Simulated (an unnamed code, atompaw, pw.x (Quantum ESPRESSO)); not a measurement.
What a changed setting does to a pw.x run (fcc H)

Potential: PAW, atompaw 4.2.0.5, PBEsol; core none, reference 1s1; waves: 1s (bound): rc 1.70 bohr; 1s channel at 2.58 Ry: rc 1.70 bohr; 2p channel at 0.1 Ry: rc 1.70 bohr; local part: bessel scheme, radius 1.15 bohr; core correction: none; augmentation: sinc compensation charge, radius 1.35 bohr; PAW radius 1.70 bohr; waves and projectors: custom rrkj vanderbiltortho.

The reference run (k-mesh 18³, cutoffs 40/400 Ry, Fermi–Dirac 0.01 Ry, mixing_beta 0.4, conv_thr 1e-9, no spin) gives -0.02 GPa at 2.917 Å³/atom, where all-electron LAPW gives -0.10 GPa. This run, with its own iteration cap, changes k-mesh points per axis to 1, a wrong or extreme entry chosen on purpose.

```
&control
  calculation='scf', prefix='x', pseudo_dir='./', outdir='./tmp', tstress=.true., disk_io='none'
/
&system
  ibrav=0, nat=1, ntyp=1, ecutwfc=40, ecutrho=400, nbnd=7,
  occupations='smearing', smearing='fd', degauss=0.01
/
&electrons
  conv_thr=1e-09, mixing_beta=0.4, electron_maxstep=70
/
ATOMIC_SPECIES
H 1.0 H.UPF
CELL_PARAMETERS angstrom
  0.00000000 1.13405855 1.13405855
  1.13405855 0.00000000 1.13405855
  1.13405855 1.13405855 0.00000000
ATOMIC_POSITIONS crystal
H 0.0000 0.0000 0.0000
K_POINTS automatic
1 1 1 0 0 0
```

```bash
pw.x < H.scf.in > H.scf.out
```

Problem. How does the run end?

Solution. It converges in 5 iterations; the free energy moves by -10.42 eV/atom and the pressure by -401.56 GPa. The result is not a property of the crystal.

```
Message from routine setup:
     using ibrav=0 with symmetry is DISCOURAGED, use correct ibrav instead
     lattice parameter (alat)  =       3.0307  a.u.
     unit-cell volume          =      19.6849 (a.u.)^3
     number of electrons       =         1.00
     number of Kohn-Sham states=            7
     kinetic-energy cutoff     =      40.0000  Ry
     charge density cutoff     =     400.0000  Ry
     scf convergence threshold =      1.0E-09
     Exchange-correlation= SLA PW PSX PSC
     number of k points=     1  Fermi-Dirac smearing, width (Ry)=  0.0100
     iteration #  1     ecut=    40.00 Ry     beta= 0.40
     total energy              =      -1.83684732 Ry
     estimated scf accuracy    <       0.00095688 Ry
     iteration #  2     ecut=    40.00 Ry     beta= 0.40
     total energy              =      -1.83712812 Ry
     estimated scf accuracy    <       0.00035263 Ry
     iteration #  3     ecut=    40.00 Ry     beta= 0.40
     total energy              =      -1.83713154 Ry
     estimated scf accuracy    <       0.00000002 Ry
     iteration #  4     ecut=    40.00 Ry     beta= 0.40
     total energy              =      -1.83713158 Ry
     estimated scf accuracy    <       0.00000007 Ry
     iteration #  5     ecut=    40.00 Ry     beta= 0.40
     the Fermi energy is   -12.8436 ev
!    total energy              =      -1.83713158 Ry
     estimated scf accuracy    <          1.1E-12 Ry
     smearing contrib. (-TS)   =      -0.01386294 Ry
     convergence has been achieved in   5 iterations
          total   stress  (Ry/bohr**3)                   (kbar)     P=    -4015.76
     Message from routine punch:
     Nothing written, as per user request (disk_io='none')
```

The run took about 1 s on one core of a shared host (Intel(R) Xeon(R) 6975P-C, 192 threads, 1512 GiB, load 83).

The version of Quantum ESPRESSO was 7.5.
